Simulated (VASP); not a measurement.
# CuCl: screened Coulomb integrals of an active space by constrained RPA, by functional

CuCl, molecule in box, 2 atoms in the cell. PBE0, constrained RPA for the effective Coulomb interaction; PAW potentials Cl_GW, Cu_GW (PBE set).

Room added around the molecule (Å): 9; Target states: HOMO-1 to LUMO; Empty bands asked for: 308; Cutoff of the response function (eV): 80.

## Input

INCAR.step1:
```
AEXX     = 0.25           # exact-exchange fraction
ALGO     = Normal         # electronic algorithm
EDIFF    = 1E-7           # SCF threshold, eV
ENCUT    = 420            # plane-wave cutoff, eV
GGA      = PE             # functional
ISMEAR   = -1             # smearing method
LASPH    = T              # aspherical terms in the spheres
LCHARG   = F              # write CHGCAR
LHFCALC  = T              # exact exchange
LWAVE    = T              # write WAVECAR
NELM     = 150            # most SCF steps
PREC     = Accurate       # precision mode
SIGMA    = 0.02           # smearing width, eV
```

INCAR.step2, as INCAR.step1 but for:
```
- NELM = 150
+ LOPTICS = T
+ NBANDS = 317
+ NELM = 40
+ NELMIN = 12
```

INCAR.step3:
```
AEXX     = 0.25           # exact-exchange fraction
ALGO     = CRPA           # electronic algorithm
ENCUT    = 420            # plane-wave cutoff, eV
ENCUTGW  = 80             # cutoff of the response function
GGA      = PE             # functional
ISMEAR   = -1             # smearing method
LASPH    = T              # aspherical terms in the spheres
LCHARG   = F              # write CHGCAR
LHFCALC  = T              # exact exchange
LOCALIZED_BASIS= BLOCH        
LWAVE    = F              # write WAVECAR
NBANDS   = 320            # bands
NCRPA_BANDS= 8 9 10       
NTARGET_STATES= 8 9 10       
PREC     = Accurate       # precision mode
PRECFOCK = Fast         
SIGMA    = 0.02           # smearing width, eV
```

KPOINTS:
```
k-points
0
Gamma
  1 1 1
```

POSCAR:
```
CuCl
1.0
   10.7700000000      0.0000000000      0.0000000000
    0.0000000000      9.6300000000      0.0000000000
    0.0000000000      0.0000000000      9.8900000000
Cl Cu
1 1
Direct
    0.5820380700      0.4672793400      0.5449342800
    0.4179619300      0.5327206600      0.4550657200
```

Commands (each step's output is kept before the next begins):
```
cat potpaw_PBE.64/Cl_GW/POTCAR potpaw_PBE.64/Cu_GW/POTCAR > POTCAR
cp INCAR.step1 INCAR
mpirun -np 8 vasp_std > vasp.out
cp INCAR.step2 INCAR
mpirun -np 8 vasp_std > vasp.out
cp INCAR.step3 INCAR
mpirun -np 8 vasp_std > vasp.out
```

## Result

- Screened Coulomb integral, mean over all pairs of target states (eV): 7.68
- Bare Coulomb integral, mean over all pairs (eV): 9.60

Target levels:

| Band | Energy (eV) | Occupation |
|---|---|---|
| 8 | -7.29 | 1.00 |
| 9 | -7.29 | 1.00 |
| 10 | -2.74 | 0.00 |

Screened density-density integrals (eV):

| Band | 8 | 9 | 10 |
|---|---|---|---|
| 8 | 9.23 | 8.43 | 6.59 |
| 9 | 8.43 | 9.23 | 6.59 |
| 10 | 6.59 | 6.59 | 7.47 |

Screened exchange integrals (eV):

| Band | 8 | 9 | 10 |
|---|---|---|---|
| 8 | 9.23 | 0.40 | 0.16 |
| 9 | 0.40 | 9.23 | 0.16 |
| 10 | 0.16 | 0.16 | 7.47 |

Bare density-density integrals (eV):

| Band | 8 | 9 | 10 |
|---|---|---|---|
| 8 | 12.46 | 11.55 | 7.48 |
| 9 | 11.55 | 12.45 | 7.48 |
| 10 | 7.48 | 7.48 | 8.47 |

Limits: bands 8 and 9 have equal energies, and equal levels are mixed arbitrarily, so single integrals with them aren't fixed.

VASP 6.6.1 took 121 s on 8 cores (Intel Xeon 6975P-C (Granite Rapids)), a shared host.
